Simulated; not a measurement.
## Kick test of a cell of Na3P

It was reached by relaxing an invented guess, and it needn't be the stable form of this composition.

The calculation used an electronic-structure code, DFT PBE, scalar-relativistic, plane waves, PAW. Settings: cutoff 420 eV, Γ-centred mesh 10×10×10 on the computed 4-atom cell, Gaussian smearing of 0.02 eV; no spin polarisation.

The cell below (4 atoms, space group Fm-3m (No. 225)) is relaxed within its symmetry.

```yaml
crystal:
  lattice:
    - [0.00000, 3.49474, 3.49474]
    - [3.49474, 0.00000, 3.49474]
    - [3.49474, 3.49474, 0.00000]
  atoms:
    - { symbol: Na, position: [0.25000, 0.25000, 0.25000] }
    - { symbol: Na, position: [0.75000, 0.75000, 0.75000] }
    - { symbol: Na, position: [0.50000, 0.50000, 0.50000] }
    - { symbol: P, position: [0.00000, 0.00000, 0.00000] }
```

For the test a repeat of it with 8 atoms (edges 4.94, 4.94, 8.56 Å) was strained at random (σ = 1.5 % a component), the atoms were moved at random (σ = 0.10 Å), and all was relaxed again on a coarse 4×4×4 mesh (in the run’s order of axes) with 0.10 eV smearing, with no symmetry imposed.

Question: What happens?

Answer: It returns, within 1 meV/atom of the unmoved cell on that mesh and with the same symmetry when read at 0.1 Å (P1 at 0.01 Å, so small strains and shifts remain). So it is stable against the distortions that fit this cell and that this random move excites. Modes that don't fit the cell aren't tested.

Wall times, where recorded: PBE single point (8 atoms), 6.3 s; PBE cell relaxation (2 runs, 4 to 8 atoms), 20 s to 2.7 min each. They ran on one thread of Intel Xeon at 2.5 GHz (Skylake/Cascade Lake). Launch command: `dft run input.yaml --threads 1 --pin off --max-ram 2560MiB --backend cpu --events-out ev --progress --plain --runs-dir out`. This isn't a like-for-like benchmark. The hosts were shared, and the program was a development build.
